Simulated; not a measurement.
# CuCl: response at fixed volumes

The task, for CuCl: find the volume at zero pressure and see how it responds at chosen volumes.

Program: an electronic-structure code. Level of theory: DFT r2SCAN+D3(BJ), scalar-relativistic, plane waves, PAW. These are calculated values, not measurements.

**1. The system as given**

Symmetry: F-43m, No. 216, cubic system. The conventional cell has a = 5.541 Å, b = 5.541 Å, c = 5.541 Å, α = 90.00°, β = 90.00°, γ = 90.00°. Cu (site symmetry -43m) has 4 Cl at 2.40 Å as nearest neighbours. Cl (site symmetry -43m) is surrounded by 4 Cu at 2.40 Å.

Structure file:

```cif
data_structure
_symmetry_space_group_name_H-M 'F-43m'
_symmetry_Int_Tables_number 216
_cell_length_a 5.5412
_cell_length_b 5.5412
_cell_length_c 5.5412
_cell_angle_alpha 90.000
_cell_angle_beta 90.000
_cell_angle_gamma 90.000
_cell_volume 170.14
loop_
_atom_site_label
_atom_site_type_symbol
_atom_site_symmetry_multiplicity
_atom_site_Wyckoff_symbol
_atom_site_fract_x
_atom_site_fract_y
_atom_site_fract_z
_atom_site_occupancy
Cu1 Cu 4 a 0.00000 0.00000 0.00000 1
Cl1 Cl 4 d 0.25000 0.25000 0.75000 1
```

The cell was made up by rule, so the compound may not exist in this form.

The cell is the ideal cubic zincblende prototype; whether it is the stable structure of this composition wasn't checked.

**2. Seeking zero pressure, try 1**

The input, input.yaml:

```yaml
crystal:
  lattice:
    - [0.0, 2.7705884718, 2.7705884718]
    - [2.7705884718, 0.0, 2.7705884718]
    - [2.7705884718, 2.7705884718, 0.0]
  atoms:
    - { symbol: Cu, position: [0.0, 0.0, 0.0] }
    - { symbol: Cl, position: [0.25, 0.25, 0.25] }
basis:
  ecutwfc: 500
kpoints:
  mp_grid: { grid: [6, 6, 6] }
hamiltonian:
  xc: r2scan
  dispersion: d3bj
scf:
  occupations: { method: gaussian, width: 0.05 }
output:
  forces: true
  stress: true
  eigenvalues: true
```

Command:

```
$ dft run input.yaml --threads 1 --pin off --max-ram 2560MiB --backend cpu --events-out ev --progress --plain --runs-dir out
```

Standard output (excerpt; [...] marks lines left out):

```text
[...]
SCF converged after 7 iterations
Free energy (F): -7716.048204 eV
[...]
E sigma→0 (E₀):  -7716.048204 eV
Fermi energy:    6.657923 eV
[...]
--- Forces (eV/Å), atoms counted from 1 ---
  atom   1  Cu    -0.00000000     0.00000000     0.00000000
  atom   2  Cl    -0.00000000     0.00000000     0.00000000
[...]
--- Stress (GPa, compression-positive) ---
       -5.400019       0.000000      -0.000000
       -0.000000      -5.400019       0.000000
       -0.000000       0.000000      -5.400019
  P = ⅓ Tr σ = -5.4000 GPa (-54.000 kbar)
--- Band table (eV; the first three rows and the last of 16) ---
  k-point 0: bands = ["-108.3179", "-64.2084", "-64.2084", "-64.2084", "-11.1913", "1.4080", "1.4080", "1.4080", "5.0130", "5.0130", "6.2675", "6.2675", "6.2675", "7.0448", "13.3989", "13.3989", "13.3989"]
[...]
```

Wall time 6 s (1 thread of Arm Neoverse N1, shared host); peak memory 0.46 GiB.

**3. Coarse point 2 of the search for the rest volume**

input.yaml, as its differences from that of step 2:

```diff
@@ -2,5 +2,5 @@
   lattice:
-    - [0.0, 2.7705884718, 2.7705884718]
-    - [2.7705884718, 0.0, 2.7705884718]
-    - [2.7705884718, 2.7705884718, 0.0]
+    - [0.0, 2.7283900411, 2.7283900411]
+    - [2.7283900411, 0.0, 2.7283900411]
+    - [2.7283900411, 2.7283900411, 0.0]
   atoms:
```

Command:

```
$ dft run input.yaml --threads 1 --pin off --max-ram 2560MiB --backend cpu --events-out ev --progress --plain --runs-dir out
```

Standard output (excerpt; [...] marks lines left out):

```text
[...]
SCF converged after 7 iterations
Free energy (F): -7716.103461 eV
[...]
E sigma→0 (E₀):  -7716.103461 eV
Fermi energy:    7.282959 eV
[...]
--- Forces (eV/Å), atoms counted from 1 ---
  atom   1  Cu    -0.00000000     0.00000000    -0.00000000
  atom   2  Cl    -0.00000000     0.00000000    -0.00000000
[...]
--- Stress (GPa, compression-positive) ---
       -3.760274       0.000000      -0.000000
        0.000000      -3.760274       0.000000
       -0.000000       0.000000      -3.760274
  P = ⅓ Tr σ = -3.7603 GPa (-37.603 kbar)
--- Band table (eV; the first three rows and the last of 16) ---
  k-point 0: bands = ["-107.8619", "-63.7507", "-63.7507", "-63.7507", "-10.8413", "1.7939", "1.7939", "1.7939", "5.4602", "5.4602", "6.8522", "6.8522", "6.8522", "7.7106", "13.9714", "13.9714", "13.9714"]
[...]
```

Run time: 5.9 s. Hardware: 1 thread of Arm Neoverse N1, shared host; peak memory 0.46 GiB.

**4. Seeking zero pressure, try 3**

input.yaml, as its differences from that of step 3:

```diff
@@ -2,5 +2,5 @@
   lattice:
-    - [0.0, 2.7283900411, 2.7283900411]
-    - [2.7283900411, 0.0, 2.7283900411]
-    - [2.7283900411, 2.7283900411, 0.0]
+    - [0.0, 2.6571686003, 2.6571686003]
+    - [2.6571686003, 0.0, 2.6571686003]
+    - [2.6571686003, 2.6571686003, 0.0]
   atoms:
```

Command:

```
$ dft run input.yaml --threads 1 --pin off --max-ram 2560MiB --backend cpu --events-out ev --progress --plain --runs-dir out
```

Standard output (excerpt; [...] marks lines left out):

```text
[...]
SCF converged after 7 iterations
Free energy (F): -7716.140544 eV
[...]
E sigma→0 (E₀):  -7716.140544 eV
Fermi energy:    8.439142 eV
[...]
--- Forces (eV/Å), atoms counted from 1 ---
  atom   1  Cu    -0.00000000     0.00000000     0.00000000
  atom   2  Cl    -0.00000000     0.00000000    -0.00000000
[...]
--- Stress (GPa, compression-positive) ---
        0.255595      -0.000000      -0.000000
       -0.000000       0.255595       0.000000
       -0.000000       0.000000       0.255595
  P = ⅓ Tr σ = 0.2556 GPa (2.556 kbar)
--- Band table (eV; the first three rows and the last of 16) ---
  k-point 0: bands = ["-107.0405", "-62.9264", "-62.9264", "-62.9264", "-10.2009", "2.5009", "2.5009", "2.5009", "6.2630", "6.2630", "7.9262", "7.9262", "7.9262", "8.9494", "15.0140", "15.0140", "15.0140"]
[...]
```

It took 5.7 s on 1 thread of Arm Neoverse N1, shared host; peak memory 0.46 GiB.

Symmetry fixes shape and atoms, so only the volume is sought, on a coarse mesh:

```csv
try,volume (Å³/atom),pressure (GPa)
1,21.267,-5.40
2,20.310,-3.76
3,18.761,0.26
```

**5. Single point at 1.000 V0**

The input, input.yaml:

```yaml
crystal:
  lattice:
    - [0.0, 2.6572, 2.6572]
    - [2.6572, 0.0, 2.6572]
    - [2.6572, 2.6572, 0.0]
  atoms:
    - { symbol: Cu, position: [0.0, 0.0, 0.0] }
    - { symbol: Cl, position: [0.25, 0.25, 0.25] }
basis:
  ecutwfc: 500
kpoints:
  mp_grid: { grid: [10, 10, 10] }
hamiltonian:
  xc: r2scan
  dispersion: d3bj
scf:
  occupations: { method: gaussian, width: 0.02 }
output:
  forces: true
  stress: true
  eigenvalues: true
```

Command:

```
$ dft run input.yaml --threads 1 --pin off --max-ram 2560MiB --backend cpu --events-out ev --progress --plain --runs-dir out
```

Standard output (excerpt; [...] marks lines left out):

```text
Warning: the engine holds no damping parameters fitted to this dispersion correction and functional, so the run takes those fitted to r2scan beside the three-body term, which d3bj leaves out (hamiltonian.dispersion, under Limitations)
Warning: RAYON_NUM_THREADS=1 ignored (pool sized by the plan → 1); use --threads N
[...]
Pseudopotentials: kind: paw
Pseudopotential: Cu, paw, valence charge 19, recommended cutoff 500 eV (meta_gga), Cu.paw
Pseudopotential: Cl, paw, valence charge 7, recommended cutoff 500 eV (meta_gga), Cl.paw
Functional definition: r2SCAN
[...]
Fermi energy:    8.436728 eV
[...]
--- Forces (eV/Å), atoms counted from 1 ---
  atom   1  Cu    -0.00000000     0.00000000    -0.00000000
  atom   2  Cl    -0.00000000     0.00000000     0.00000000
[...]
--- Stress (GPa, compression-positive) ---
        0.247456      -0.000000      -0.000000
       -0.000000       0.247456       0.000000
       -0.000000       0.000000       0.247456
  P = ⅓ Tr σ = 0.2475 GPa (2.475 kbar)
--- Band table (eV; the first three rows and the last of 47) ---
  k-point 0: bands = ["-107.0423", "-62.9282", "-62.9282", "-62.9282", "-10.2020", "2.4998", "2.4998", "2.4998", "6.2615", "6.2615", "7.9246", "7.9246", "7.9246", "8.9484", "15.0131", "15.0131", "15.0131"]
[...]
```

Run time: 12 s. Hardware: 1 thread of Arm Neoverse N1, shared host; peak memory 0.51 GiB.

**6. Phonons at Γ at 1.000 V0**

input.yaml, as its differences from that of step 5:

```diff
@@ -16,6 +16,9 @@
 scf:
-  occupations: { method: gaussian, width: 0.02 }
+  occupations: { method: fixed }
 output:
-  forces: true
-  stress: true
   eigenvalues: true
+phonons:
+  method: dfpt
+  dielectric: true
+  rigid_motions: translations
+  eigenvectors: true
```

Command:

```
$ dft run input.yaml --threads 1 --pin off --max-ram 2560MiB --backend cpu --events-out ev --progress --plain --runs-dir out
```

Standard output:

```text
Warning: the engine holds no damping parameters fitted to this dispersion correction and functional, so the run takes those fitted to r2scan beside the three-body term, which d3bj leaves out (hamiltonian.dispersion, under Limitations)
Warning: RAYON_NUM_THREADS=1 ignored (pool sized by the plan → 1); use --threads N
Engine: dft, aarch64-unknown-linux-gnu
Pseudopotentials: kind: paw
Pseudopotential: Cu, paw, valence charge 19, recommended cutoff 500 eV (meta_gga), Cu.paw
Pseudopotential: Cl, paw, valence charge 7, recommended cutoff 500 eV (meta_gga), Cl.paw
Functional definition: r2SCAN
  parameter k0 = 0.174
  parameter k1 = 0.065
  parameter a1 = 4.9479
  exchange = r2scan_x(k0 = k0, k1 = k1, a1 = a1)
  correlation = r2scan_c
Crystal: 2 atoms, lattice volume = 37.523 Å³
Basis set: ecut = 500 eV, 941 PW (Γ), exchange–correlation on 150×150×150 points (125 copies of the dense FFT grid, shifted against one another)
Bands: 17, of which v1, the nominal top of the filled ones, is band 13 counted from 1 (12 counted from 0)
Symmetry: 24 space group operations
k-points: 171 of 1000 (irreducible under 4 space group operations, time reversal used)
Non-local potential: Cu, projectors of the file, l = 0: 3, l = 1: 2, l = 2: 3, l = 3: 1
Non-local potential: Cl, projectors of the file, l = 0: 2, l = 1: 2, l = 2: 2
PAW form: soft (Blöchl's): semilocal exchange-correlation on the pseudo side does not see the compensation charge
PAW frozen core: Cu, regenerated for the run's functional (the file was generated under x = pbe(κ = 0.804, μ = 0.2195149727645171), c = pbe(β = 0.06672455060314922))
PAW frozen core: Cl, regenerated for the run's functional (the file was generated under x = pbe(κ = 0.804, μ = 0.2195149727645171), c = pbe(β = 0.06672455060314922))
PAW one-centre angular grid: Cu, 590 points (default); XC on 160 Gauss nodes
PAW one-centre angular grid: Cl, 302 points (default); XC on 160 Gauss nodes
Initial density: superposition of atomic densities (neutral atoms: chi_scale 0, normalization atom), corrected by the library's trained network
Initial wavefunctions: pseudopotential atomic-orbital guess
Functional: x = r2scan, c = r2scan; τ floored in thin density (d = 2e-4 eV/Å³)
SCF iter   1: F=—  HF=-7716.159954 eV  |F-HF|=—  |Δ(HF+E_count)|=         —  Δρ=2.60e-2  dr2=1.45e-1  dr2_τ=2.37e-3  ethr=1.77e-3  ⟨swp⟩=4.7  Hψ=13179  notcnv=0  defer=308
preconditioner: auto → none  [insulator: Δε(μ)=1.306 eV  Ē_g=11.451 eV  n_scr=14 (ndim 8)  ℏωp=25.7 eV  f_vac=0.128  ε∞_Penn≈6.0]
SCF iter   2: F=—  HF=-7716.190670 eV  |F-HF|=—  |Δ(HF+E_count)|=   3.07e-2  Δρ=2.66e-2  dr2=1.73e-1  dr2_τ=1.80e-3  ethr=5.57e-4  ⟨swp⟩=2.5  Hψ=6807  notcnv=0  defer=309
SCF iter   3: F=—  HF=-7716.140984 eV  |F-HF|=—  |Δ(HF+E_count)|=   4.97e-2  Δρ=2.57e-3  dr2=1.22e-3  dr2_τ=2.31e-5  ethr=5.57e-4  ⟨swp⟩=2.0  Hψ=5350  notcnv=0  defer=336
SCF iter   4: F=—  HF=-7716.141355 eV  |F-HF|=—  |Δ(HF+E_count)|=   3.71e-4  Δρ=1.39e-3  dr2=5.33e-4  dr2_τ=4.29e-5  ethr=4.71e-6  ⟨swp⟩=2.0  Hψ=4918  notcnv=0  defer=340
SCF iter   5: F=—  HF=-7716.141226 eV  |F-HF|=—  |Δ(HF+E_count)|=   1.29e-4  Δρ=5.00e-4  dr2=6.46e-5  dr2_τ=5.39e-7  ethr=2.05e-6  ⟨swp⟩=2.7  Hψ=4600  notcnv=0  defer=340
SCF iter   6: F=—  HF=-7716.141214 eV  |F-HF|=—  |Δ(HF+E_count)|=   1.28e-5  Δρ=2.52e-5  dr2=1.39e-7  dr2_τ=2.41e-8  ethr=2.48e-7  ⟨swp⟩=2.0  Hψ=3758  notcnv=0  defer=22
SCF iter   7: F=—  HF=-7716.141234 eV  |F-HF|=—  |Δ(HF+E_count)|=   2.01e-5  Δρ=3.78e-6  dr2=2.17e-9  dr2_τ=3.36e-10  ethr=5.36e-10  ⟨swp⟩=2.3  Hψ=4856  notcnv=0  defer=12
SCF iter   8: F=-7716.141234 eV  HF=-7716.141234 eV  |F-HF|=3.64e-11  |Δ(HF+E_count)|=   2.76e-9  Δρ=4.02e-7  dr2=4.47e-11  dr2_τ=8.21e-12  ethr=1.00e-12  ⟨swp⟩=5.9  Hψ=18353  notcnv=0
SCF 1 converged in 8 iterations: F = -7716.141234 eV  dr2 = 4.47e-11
NSCF: frozen V_eff on 2 k-points
DFPT response loops at Γ: preconditioner auto → none (the input reference at scf.mixing.eps_inf says where Resta's filter doesn't serve); β = 0.50; Broyden in place of MSR1
── the response to a field inside a basis, on 10×10×10 k-points: an SCF that follows is theirs, and a resumed run solves both again ──
Bands: 14, of which v1, the nominal top of the filled ones, is band 13 counted from 1 (12 counted from 0)
k-points: 110 of 1000 (irreducible under 6 space group operations, time reversal used)
Initial density: handed on by an earlier stage of this run
Initial wavefunctions: pseudopotential atomic-orbital guess (no wavefunctions were taken with the density)
Eigensolver: Dense (110 Hₖ)
SCF iter   1: F=—  HF=-7716.139334 eV  |F-HF|=—  |Δ(HF+E_count)|=         —  Δρ=1.22e-4  dr2=9.99e-7  dr2_τ=1.12e-6  ethr=1.00e-1
preconditioner: auto → none  [insulator: Δε(μ)=1.173 eV  Ē_g=8.754 eV  n_scr=14 (ndim 8)  ℏωp=25.7 eV  f_vac=0.128  ε∞_Penn≈9.6]
SCF iter   2: F=—  HF=-7716.139336 eV  |F-HF|=—  |Δ(HF+E_count)|=   1.67e-6  Δρ=9.25e-5  dr2=1.14e-6  dr2_τ=1.51e-7  ethr=3.84e-9
SCF iter   3: F=—  HF=-7716.139337 eV  |F-HF|=—  |Δ(HF+E_count)|=   7.54e-7  Δρ=1.02e-4  dr2=2.51e-6  dr2_τ=2.59e-8  ethr=3.84e-9  recentre
SCF iter   4: F=-7716.139336 eV  HF=-7716.139336 eV  |F-HF|=1.07e-8  |Δ(HF+E_count)|=   6.94e-7  Δρ=6.71e-6  dr2=3.42e-9  dr2_τ=1.73e-9  ethr=3.84e-9
SCF 1 converged in 4 iterations: F = -7716.139336 eV  dr2 = 3.42e-9
DFPT response loops at Γ: mixed as the last ones told, above
SCF converged after 8 iterations
Free energy (F): -7716.141234 eV
Harris-Foulkes:  -7716.141234 eV  (|F-HF|=3.64e-11)
Internal energy: -7716.141234 eV  (E = F + TS)
E sigma→0 (E₀):  -7716.141234 eV
Fermi energy:    7.924570 eV
--- Per-component energies (eV) ---
  E_band       = -532.741851
  E_kinetic    = 462.218657
  E_local      = -5795.628011  (includes V_loc(G=0)·N_el)
  E_nonlocal   = 443.037005
  E_hartree    = 2557.286566
  E_xc         = -185.357162
  E_vxc        = -254.965517  (∫ρ·V_xc dr)
  E_paw        = -2361.285574  (= ΣΔE_a)
  E_vpaw       = -517.193024  (= ΣTr[D̂ρ^β])
  E_aug_tail   = 0.000167  (compensation charges beyond the density's cutoff)
  E_vtau       = 15.216266  (kinetic-family band-sum trace: ∫τ·v_τ [+ j·A + Jᵃ·Aᵃ] dr)
  E_ewald      = -2835.693509
  E_disp       = -0.281859  (pairwise vdW)
  E_core_change = -0.437515  (= ΣΔE_core)
  E_smearing   = -0.000000  (= −TS)
  E_closure    = -0.000000  (closes the sum)
  Σ components = -7716.141234   (vs F -7716.141234, Δ=0.00e0)
--- Band table (eV; the first three rows and the last of 171) ---
  k-point 0: bands = ["-107.0423", "-62.9282", "-62.9282", "-62.9282", "-10.2020", "2.4998", "2.4998", "2.4998", "6.2615", "6.2615", "7.9246", "7.9246", "7.9246", "8.9484", "15.0131", "15.0131", "15.0131"]
  k-point 1: bands = ["-107.0423", "-62.9282", "-62.9282", "-62.9282", "-10.1563", "2.2953", "2.5038", "2.5038", "6.2544", "6.2544", "7.6537", "7.8707", "7.8707", "9.4103", "14.7764", "15.1607", "15.1607"]
  k-point 2: bands = ["-107.0423", "-62.9284", "-62.9282", "-62.9282", "-10.0331", "1.8055", "2.5129", "2.5129", "6.2475", "6.2475", "7.2163", "7.7273", "7.7273", "10.2656", "14.4289", "15.4540", "15.4540"]
  k-point 170: bands = ["-107.0422", "-62.9287", "-62.9286", "-62.9284", "-9.5312", "1.3129", "1.6246", "2.3447", "6.0427", "6.1996", "6.4718", "6.7090", "7.0573", "13.3101", "13.6962", "15.4015", "16.7969"]
--- Phonons (Γ-DFPT): 2 representative perturbations + reference, on 171 of 1000 k-points (Σ response iterations 11) ---
  k mesh reduced under 4 symmetry operations, with k and −k counted as one. Each operation leaves every solved perturbation unchanged. A smaller set is not considered because the functional reads the kinetic-energy density
  ASR residual: 2.580e-4 → 0.000e0 eV/Å²; symmetrization residual: 1.213e-5 eV/Å²
  pairwise dispersion correction: d3bj (s6 = 1.0, s8 = 0.78981345, a1 = 0.49484001, a2_bohr = 5.73083694), with the weights of each atom's references fixed at the reference crystal's, and the forces and stress that the weights' published response gives there kept as a pressure on the atom's counted neighbours (hamiltonian.dispersion)
  ASR residual per site (eV/Å²): 1.08e-4 2.58e-4
  Γ frequencies (cm⁻¹): 0.00 0.00 0.00 169.91 169.91 169.91
  ε∞ (high-frequency dielectric tensor):
        4.534305    -0.000000     0.000000
       -0.000000     4.534305     0.000000
        0.000000     0.000000     4.534305
  ε⁰ (static dielectric tensor: ions relaxed, cell fixed):
        6.535992     0.000000    -0.000000
        0.000000     6.535992     0.000000
       -0.000000     0.000000     6.535992
  ε⁰ − ε∞ (ionic part):
        2.001687     0.000000    -0.000000
        0.000000     2.001687     0.000000
       -0.000000     0.000000     2.001687
  softest optical mode at Γ: 169.91 cm⁻¹; the repairs (sum rule, projections) moved no ω² at Γ by more than (1.59 cm⁻¹)²
  Born effective charges Z* (e; rows j = field, columns β = displacement):
    site 0:
         1.00141   -0.00000    0.00000
         0.00000    1.00141    0.00000
        -0.00000    0.00000    1.00141
    site 1:
        -1.00141    0.00000   -0.00000
        -0.00000   -1.00141   -0.00000
         0.00000   -0.00000   -1.00141
  Z* charge neutrality: 4.016e-4 e pre-enforcement
  solved inside a basis spanned on kpoints, on 10×10×10 k-points, its susceptibility summed on 14×14×14: ε∞ is read to err by 1.1e-2, Z* by 2.0e-2 e (field_mesh: kpoints solves on kpoints); Z* is corrected for what the basis lacks
  optical modes at Γ without the LO–TO term, one row a degenerate level:
      ω (cm⁻¹)  modes    IR ((D/Å)²/amu)
        169.91      3             3.0501
  optical modes at Γ + LO–TO along q̂ = [1.0000, 0.0000, 0.0000]:
      ω (cm⁻¹)  modes    IR ((D/Å)²/amu)
        169.91      2             2.0334
        204.00      1             1.0167
  optical modes at Γ + LO–TO along q̂ = [0.0000, 1.0000, 0.0000]:
      ω (cm⁻¹)  modes    IR ((D/Å)²/amu)
        169.91      2             2.0334
        204.00      1             1.0167
  optical modes at Γ + LO–TO along q̂ = [0.0000, 0.0000, 1.0000]:
      ω (cm⁻¹)  modes    IR ((D/Å)²/amu)
        169.91      2             2.0334
        204.00      1             1.0167
```

Wall time 8.5 min (1 thread of Arm Neoverse N1, shared host); peak memory 1.4 GiB.

Optical levels at the zone centre, without the three acoustic modes and without the macroscopic field of LO modes (i: imaginary):

```csv
cm⁻¹,THz,modes,IR intensity ((D/Å)²/amu)
170,5.09,3,3.05
```

Displacements in the lowest optical mode (170 cm⁻¹), eigenvector over the root of the mass, scaled so that the longest move is 1. It is one member of a degenerate level, so its direction within the level is arbitrary.

```csv
atom,x,y,z
Cu1,0.00,-0.56,0.00
Cl2,0.00,1.00,0.00
```

Diagonal Born charges in e, distinct sites:

```csv
atom,Z*xx,Z*yy,Z*zz,mean
Cu1,1.00,1.00,1.00,1.00
Cl2,-1.00,-1.00,-1.00,-1.00
```

Each polar mode adds Δε = (4.92064×10⁷/V)·S/ν² along x (S its oscillator strength in e²/amu, ν in cm⁻¹, V = 37.52 Å³):

```csv
ν (cm⁻¹),S_xx,Δε
169.9,0.0441,2.00
```

The sum is 2.00; with ε∞,xx = 4.53 that makes 6.54, and the run's static tensor has 6.54.

For a wave vector along x the longitudinal modes lie at 204 cm⁻¹. The Lyddane–Sachs–Teller product Π(ν_LO/ν_TO)² = 1.44 matches ε0/ε∞ = 1.44.

(Part 1 of 4 ends here.)
